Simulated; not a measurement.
# TiSeS: the cost of one run

Code: an electronic-structure code. PAW datasets, plane waves, zero pressure. All values are calculated for a non-magnetic cell, which may be hypothetical.

1 further run of the same task is left out (for a known fault of the program).

## (1) The cell

The sheet's in-plane cell has a = 4.000 Å, b = 4.000 Å (γ = 120.0°), and its outermost atoms lie 3.25 Å apart along the normal. Near Ti stand 3 Se at 2.82 Å and 3 S at 2.82 Å; near S stand 3 Ti at 2.82 Å; near Se stand 3 Ti at 2.82 Å.

Structure file:

```
CELL_PARAMETERS angstrom
4.00020 0.00000 0.00000
-2.00010 3.46428 0.00000
0.00000 0.00000 18.00000
ATOMIC_POSITIONS crystal
Ti 0.00000 0.00000 0.50000
S 0.33333 0.66667 0.59030
Se 0.66667 0.33333 0.40970
```
The sheet repeats along a and b alone.

## (2) Relaxing with PBE

The input, input.yaml:

```yaml
crystal:
  lattice:
    - [4.00020035, 0.0, 0.0]
    - [-2.000100175, 3.4642751233, 0.0]
    - [0.0, 0.0, 18.0]
  atoms:
    - { symbol: Ti, position: [0.0, 0.0, 0.5] }
    - { symbol: S, position: [0.3333333333, 0.6666666667, 0.5903018624] }
    - { symbol: Se, position: [0.6666666667, 0.3333333333, 0.4096981376] }
  periodic: [true, true, false]
kpoints:
  mp_grid: { grid: [6, 6, 1] }
hamiltonian:
  xc: pbe
scf:
  occupations: { method: fermi_dirac, width: 0.02 }
relax:
  f_tol: 0.005
  cell: {}
```

Run with:

```sh
> dft run input.yaml --threads 4 --pin off --max-ram 5529MiB --backend cpu --events-out ev --progress --plain --runs-dir out
```

**Question.** How long does this run take on 4 threads of AMD EPYC 9R45 (Zen 5), shared host, and how much memory does it need?

About 6.3 s, with a peak of 0.71 GiB.
